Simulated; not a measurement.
# PbSe₂ in the CdCl2-type structure

The computed numbers are results of PBE, scalar-relativistic (no spin polarisation) in a plane-wave PAW code at 420 eV, 10×10×10 k-mesh, Gaussian smearing of 0.05 eV. The datasets are the program's generated set soft_2.

```
CELL_PARAMETERS angstrom
2.05255 1.18504 5.68428
-2.05255 1.18504 5.68428
0.00000 -2.37008 5.68428
ATOMIC_POSITIONS crystal
Pb 0.00000 0.00000 0.00000
Se 0.23163 0.23163 0.23163
Se 0.76837 0.76837 0.76837
```

This is a trial structure made by placing the elements on a prototype's sites, so it needn't be the stable form.

The geometry was relaxed with PBE and stays fixed; the gap of the first row includes a band path, the others are on their meshes. A negative pressure means that the level wants a smaller cell.

```json
{"level": "PBE", "k-mesh": "10×10×10", "gap (eV)": "metal", "P (GPa)": "0.0", "rough cost (core-min)": "–"}
{"level": "LDA", "k-mesh": "10×10×10", "gap (eV)": "metal", "P (GPa)": "-4.4", "rough cost (core-min)": "0.25"}
{"level": "r²SCAN", "k-mesh": "10×10×10, 500 eV", "gap (eV)": "metal", "P (GPa)": "-1.4", "rough cost (core-min)": "0.8"}
{"level": "PBE with spin–orbit coupling", "k-mesh": "10×10×10", "gap (eV)": "metal", "P (GPa)": "-0.1", "rough cost (core-min)": "2.4"}
```

**Question.** What do the gap and the pressure become under PBEsol (10×10×10)?

**Answer.** Gap zero (metallic), pressure -2.9 GPa; cost of the order of 16 core-seconds.

**Why the levels differ.**

To first order a pressure P at this geometry moves the equilibrium volume by ΔV/V ≈ P/B0, with B0 = 40 GPa from PBE's equation of state: r²SCAN −1.42/39.9 = −3.6 %, about 26.7 Å³/atom; PBEsol −2.92/39.9 = −7.3 %, about 25.6 Å³/atom; LDA −4.35/39.9 = −10.9 %, about 24.6 Å³/atom (from 27.65). These are estimates, not relaxations, and those over 6 % overshoot where the cell shrinks, since it stiffens.

The pressures rise from LDA over PBEsol to PBE. The gradient terms favour an uneven density and so weaken the binding; PBEsol's are smaller than PBE's, and LDA has none.

Pressures are a third of the stress tensor's trace; costs are rough, on shared cores (Arm Neoverse V2).
